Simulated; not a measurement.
## BiSb under compression and expansion

```
Sb Bi
1.0
     0.00000    3.56915    3.56915
     3.56915    0.00000    3.56915
     3.56915    3.56915    0.00000
Sb Bi
1 1
Direct
  0.00000 0.00000 0.00000
  0.25000 0.25000 0.25000
```

Conventional cell: a = 7.138 Å, b = 7.138 Å, c = 7.138 Å, α = 90.00°, β = 90.00°, γ = 90.00°. Sb (atom 1) has 4 Bi at 3.09 Å as nearest neighbours. Bi (atom 2) is surrounded by 4 Sb at 3.09 Å.

The cell was built from the zincblende type and relaxed in the same program, and has space group F-43m; it needn't be a known or the stable phase.

No spin–orbit coupling, which matters for the heavy atoms here.

Methods: DFT, PBE, all-electron LAPW, scalar-relativistic; DFT, PBE, PAW with the program's default frozen-core files, scalar-relativistic.

For LAPW: a Γ-centred 10×10×10 k mesh, Fermi–Dirac smearing of 0.08 eV, basis error target 1 meV/atom, no spin polarisation. PAW takes a cutoff of 420 eV at this cell. The runs share mesh, smearing and spin set-up. Plane-wave (PAW) pressures include the program's estimate of the Pulay term.

The cell above is scaled evenly, with fractional coordinates and shape held.

```csv
V/V(cell),V (Å³/atom),"P, LAPW (GPa)","P, PAW (GPa)"
0.9500,43.193,1.81,1.80
0.9750,44.330,0.88,0.87
1.0000,45.467,0.06,0.05
1.0250,46.603,-0.66,-0.67
1.0500,47.740,-1.29,-1.30
```

**Question.** What do Birch–Murnaghan fits to the pressures give?

**Answer.** LAPW: V0 = 45.55 Å³/atom, B0 = 30 GPa, B0′ = 4.2; PAW: V0 = 45.54 Å³/atom, B0 = 30 GPa, B0′ = 4.2.

PAW's V0 lies -0.03 % from the all-electron value and its B0 0.0 %. Symmetry fixes shape and coordinates here, so this is the relaxed modulus.

Time and hardware: 10 timed runs behind this (inputs of 2 atoms) took 11 to 50 s of wall time each (median 35 s), on one thread (processor not recorded). The program was a development build.
